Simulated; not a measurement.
Computed with DFT PBE, scalar-relativistic, plane waves, PAW. Settings: cutoff 420 eV, Γ-centred meshes spaced at most about 0.3 Å⁻¹, and about 0.25 Å⁻¹ or finer for metals (2π included), Gaussian smearing. No spin polarisation.

These are static total energies at zero pressure.

Compare these two cells of B3P, each relaxed at this level.

1.

```cif
data_structure
_symmetry_space_group_name_H-M 'P-6m2'
_symmetry_Int_Tables_number 187
_cell_length_a 2.8697
_cell_length_b 2.8697
_cell_length_c 4.8854
_cell_angle_alpha 90.000
_cell_angle_beta 90.000
_cell_angle_gamma 120.000
_cell_volume 34.84
loop_
_atom_site_label
_atom_site_type_symbol
_atom_site_symmetry_multiplicity
_atom_site_Wyckoff_symbol
_atom_site_fract_x
_atom_site_fract_y
_atom_site_fract_z
_atom_site_occupancy
B1 B 2 i 0.66667 0.33333 0.16312 1
B2 B 1 a 0.00000 0.00000 0.00000 1
P1 P 1 b 0.00000 0.00000 0.50000 1
```

2.

```cif
data_structure
_symmetry_space_group_name_H-M 'P-6m2'
_symmetry_Int_Tables_number 187
_cell_length_a 4.0687
_cell_length_b 4.0687
_cell_length_c 2.9626
_cell_angle_alpha 90.000
_cell_angle_beta 90.000
_cell_angle_gamma 120.000
_cell_volume 42.47
loop_
_atom_site_label
_atom_site_type_symbol
_atom_site_symmetry_multiplicity
_atom_site_Wyckoff_symbol
_atom_site_fract_x
_atom_site_fract_y
_atom_site_fract_z
_atom_site_occupancy
B1 B 3 k 0.19262 0.80738 0.50000 1
P1 P 1 a 0.00000 0.00000 0.00000 1
```

Task: Which form is favoured at zero pressure, and by what margin per atom?

Result: Cell 1 is lower, by 86 meV/atom. Cell 1 has space group P-6m2 (No. 187), 8.7 Å³/atom and no gap on its mesh; cell 2 has space group P-6m2 (No. 187), 10.6 Å³/atom and no gap. Counting B atoms around P (those within 1.25 times the shortest such distance or 1.15 times the sum of covalent radii; the shortest distance is added where it is long for a bond), cell 1 has P 8 from 2.3 Å and cell 2 has P 6. Cell 1 holds B–B nets (shortest 1.59 Å); cell 2 holds B–B units of three or more atoms (shortest 1.72 Å). The denser one is the lower, and pressure would at first widen the difference. Even the lower one lies +0.71 eV/atom against the reference forms of the elements (uncorrected), so neither is stable at this level. Both come from invented guesses. The lowest form computed isn't among them: it has space group C2 (No. 5), 9.1 Å³/atom and lies 0.58 eV/atom below the best shown.

Cells relaxed within their symmetry can be saddle points. Some candidate types were left out of the draw beforehand, so a known form may be missing.
